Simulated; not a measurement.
## A decomposition energy, worked out: In2SbAs

All numbers below come from an electronic-structure code, DFT PBE, scalar-relativistic, plane waves, PAW. All cells share a 420 eV cutoff and Γ-centred k meshes spaced at most about 0.3 Å⁻¹ (about 0.25 or finer for metals, 2π included). No spin polarisation.

Formation energies are uncorrected and refer to the elements' standard structures at the same level.

These are static total energies at zero pressure. These runs have no spin–orbit coupling, which can matter for Sb. The reference form of As is held partly by dispersion forces, which this level lacks.

A trial structure of In2SbAs (reached from: As/Sb ordered on a cell of InSb; relaxed: space group Pmm2 (No. 25), a = 5.717 Å, b = 5.896 Å, c = 3.092 Å) has a formation energy of 0.069 eV/atom. At its composition the lowest mixture among the elements and 9 reference phases computed alike (others may be missing) consists of these:

| phase | source | ΔE_f (eV/atom) |
| --- | --- | --- |
| InAs (F-43m) | COD | -0.244 |
| InSb (F-43m) | COD | -0.128 |

Question: Write the balanced decomposition and find its energy per atom, per formula unit and per mole of formula units.

Answer: Balancing In, Sb and As gives In2SbAs → InAs + InSb. The left side holds 4 atoms, and the products take 2/4 (InAs) and 2/4 (InSb) of them. The mixture therefore lies at 2/4 × (-0.244) + 2/4 × (-0.128) = -0.186 eV/atom. The reaction energy is -0.186 − (0.069) = -0.255 eV/atom. Times 4 atoms that is -1.020 eV per In2SbAs, and times 96.485 it is -98 kJ per mole of In2SbAs. Decomposition is downhill, so the trial structure is unstable against this mixture.
